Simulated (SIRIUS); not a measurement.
Here is a SIRIUS 7.10.0 calculation.

Contents of sirius.json:

```json
{
  "control": {
    "processing_unit": "cpu",
    "verbosity": 2,
    "num_bands_to_print": 26,
    "print_forces": true,
    "print_stress": true
  },
  "parameters": {
    "electronic_structure_method": "pseudopotential",
    "xc_functionals": ["XC_GGA_X_B88", "XC_GGA_C_LYP"],
    "gk_cutoff": 9.2,
    "pw_cutoff": 18.4,
    "ngridk": [7, 7, 7],
    "shiftk": [0, 0, 0],
    "smearing": "fermi_dirac",
    "smearing_width": 0.0018374661,
    "num_bands": 26,
    "num_mag_dims": 0,
    "num_dft_iter": 100,
    "energy_tol": 1e-08,
    "density_tol": 1e-06
  },
  "iterative_solver": {
    "type": "davidson",
    "min_tolerance": 1e-09,
    "tolerance_scale": [0.1, 0.25]
  },
  "mixer": {
    "type": "anderson",
    "beta": 0.7,
    "max_history": 8
  },
  "settings": {
    "tol_ne": 1e-10,
    "pseudo_grid_cutoff": 6.5
  },
  "unit_cell": {
    "lattice_vectors": [
      [6.72589485463, 0.0, 0.0],
      [0.0, 6.72589485463, 0.0],
      [0.0, 0.0, 6.72589485463]
    ],
    "atom_coordinate_units": "lattice",
    "atom_types": ["Pt", "Te"],
    "atom_files": {
      "Te": "Te.json",
      "Pt": "Pt.json"
    },
    "atoms": {
      "Pt": [
        [0.0, 0.0, 0.0]
      ],
      "Te": [
        [0.5, 0.5, 0.5]
      ]
    }
  }
}
```

Potentials or basis: PseudoDojo 0.4.1 PBE standard (scalar relativistic).

Launch:

```bash
$ upf_to_json Te.upf
$ upf_to_json Pt.upf
$ OMP_NUM_THREADS=1 sirius.scf --input=sirius.json --output=out.json --task=0
```

(1) What does it give for the band gap on the k mesh?

(2) What does it give for the pressure?

Answers

(1) none (metal or under the smearing width).

(2) -1.9 GPa.

Caveat: the potentials were made for another functional, which shifts forces and pressure.

The BLYP single point behind this (2 atoms in its input) took 54 s (wall time) on one thread of Arm Neoverse V2. The host was shared with other jobs, which can slow a run.
